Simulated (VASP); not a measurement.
Set up this calculation in VASP 6.6.1, as the native input.

| Property | Result |
| --- | --- |
| Task | electric field gradients |
| Functional | PBE |
| Potentials or basis | VASP PAW PBE potentials, release 64 (Co) |
| Cutoff | 520 eV |
| k mesh | 12 × 12 × 12 |
| Occupations | fermi-dirac, width 0.05 eV |
| Spin | collinear spin, typed start |
| Starting moments | [2.0, 2.0] μB |
| Dipole correction | no |
| Further INCAR settings | ALGO = Fast; EDIFF = 1e-08; NBANDS = 20 |

The structure of Co lies in POSCAR:

```
Co
1.0
    0.0000000000      2.5890946815      2.5890946815
    2.5890946815      0.0000000000      2.5890946815
    2.5890946815      2.5890946815      0.0000000000
Co
2
Direct
    0.0000000000      0.0000000000      0.0000000000
    0.2500000000      0.2500000000      0.2500000000
```

This isn't the form of Co at room conditions, which is hcp.

The cell isn't the ideal one: volume scaled by 1.06, PAW files.

These files were run (other wordings do the same):

INCAR

```
SYSTEM = Co
PREC     = Accurate       ! precision mode
ENCUT    = 520            ! plane-wave cutoff, eV
EDIFF    = 1E-8           ! SCF threshold, eV
ISMEAR   = -1             ! smearing method
SIGMA    = 0.05           ! smearing width, eV
LREAL    = .FALSE.        ! projectors in reciprocal space
LASPH    = .TRUE.         ! aspherical terms in the spheres
NELM     = 150            ! most SCF steps
ALGO     = Fast           ! electronic algorithm
ISIF     = 2              ! what is computed and relaxed
LWAVE    = .FALSE.        ! write WAVECAR
LCHARG   = .FALSE.        ! write CHGCAR
ISPIN    = 2              ! spin polarisation
MAGMOM   = 2 2            ! initial moments
LORBIT   = 11             ! projections on sites
LMAXMIX  = 4              ! l up to which the mixer works
GGA      = PE             ! functional
LEFG     = .TRUE.       
NBANDS   = 20             ! bands
```

KPOINTS

```
regular mesh
0
G
  12 12 12
  0 0 0
```

Potentials or basis: VASP PAW PBE potentials, release 64 (Co).

The run is started by

```bash
$ cat potpaw_PBE.64/Co/POTCAR > POTCAR
$ mpirun -np 1 vasp_std > vasp.out
```

Results of the run:

```yaml
Pressure: -5.6 GPa
Band_gap_on_the_k_mesh: none (metal or under the smearing width)
Net_moment: 3.49 μB per cell
Site_moments: Co +1.75 μB
Valence_electrons_inside_the_program's_atomic_spheres: Co 8.11
```

Wall time 74 s on 1 thread of Intel(R) Xeon(R) 6975P-C (Granite Rapids) (shared host), peak memory 0.21 GiB.
